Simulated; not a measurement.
# Ca3PbO: the cell at several levels of theory

An exercise on one series of results from a longer session: the logs are not shown, and one member is left open.

The runs shown are made with an electronic-structure code. PAW datasets, plane waves, zero pressure. All values are calculated for a non-magnetic cell, which may be hypothetical.

### Starting point

This is the cell as the run starts from it, not yet at rest; its lengths are not the crystal's.

It is cubic, Pm-3m (No. 221); a = 4.568 Å in the conventional setting, 19.06 Å³ an atom. Near Pb stand 12 Ca at 3.23 Å; near O stand 6 Ca at 2.28 Å; near Ca stand 2 O at 2.28 Å and 4 Pb at 3.23 Å.

Coordinates:

Space group Pm-3m (No. 221). a = 4.568 Å, b = 4.568 Å, c = 4.568 Å, α = 90.00°, β = 90.00°, γ = 90.00°
```tsv
atom	site	symmetry	x	y	z
Pb	1a	m-3m	0.0000	0.0000	0.0000
O	1b	m-3m	0.5000	0.5000	0.5000
Ca	3c	4/mm.m	0.5000	0.5000	0.0000
```

Set-up of the first run:

The input, input.yaml:

```yaml
crystal:
  lattice:
    - [4.56759032, 0.0, 0.0]
    - [0.0, 4.56759032, 0.0]
    - [0.0, 0.0, 4.56759032]
  atoms:
    - { symbol: Pb, position: [0.0, 0.0, 0.0] }
    - { symbol: O, position: [0.5, 0.5, 0.5] }
    - { symbol: Ca, position: [0.5, 0.5, 0.0] }
    - { symbol: Ca, position: [0.5, 0.0, 0.5] }
    - { symbol: Ca, position: [0.0, 0.5, 0.5] }
kpoints:
  mp_grid: { grid: [6, 6, 6] }
hamiltonian:
  xc: pbe
scf:
  occupations: { method: fermi_dirac, width: 0.02 }
relax:
  f_tol: 0.005
  cell: {}
```

The run is started by

```
dft run input.yaml --threads 2 --pin off --max-ram 20275MiB --backend cpu --events-out ev --progress --plain --runs-dir out
```

Steps of the session up to this table: PBE: cell and atoms; Relaxing with r2SCAN; PBEsol: cell and atoms; Relaxing with LDA.

One of the session's tables, all rows but one given; the rest of the session is left out.

```
 level  a (Å)  volume (Å³/atom)
   PBE  4.871            23.117
r2SCAN  4.837            22.638
PBEsol  4.800            22.122
   LDA      ?                 ?
```

Estimate the missing values for LDA.

As computed: a (Å): 4.727; volume (Å³/atom): 21.130. In the column «a (Å)» it is the lowest.

What this shows: From the start to the first minimum the volume moved by +21.3 %. LDA gives the smallest cell and PBE the largest; they differ by 9.4 % in volume, a mean of 3.0 % in length.

Wall time of the runs with 5 atoms in the input: PBEsol relaxation, 6 s; PBE relaxation, 7.5 s; LDA relaxation, 7.8 s; r2SCAN relaxation, 12 s. They ran on 2 threads of AMD EPYC 7R13 (Zen 3). This isn't a like-for-like benchmark. The hosts were shared with other jobs. The program was a development build.
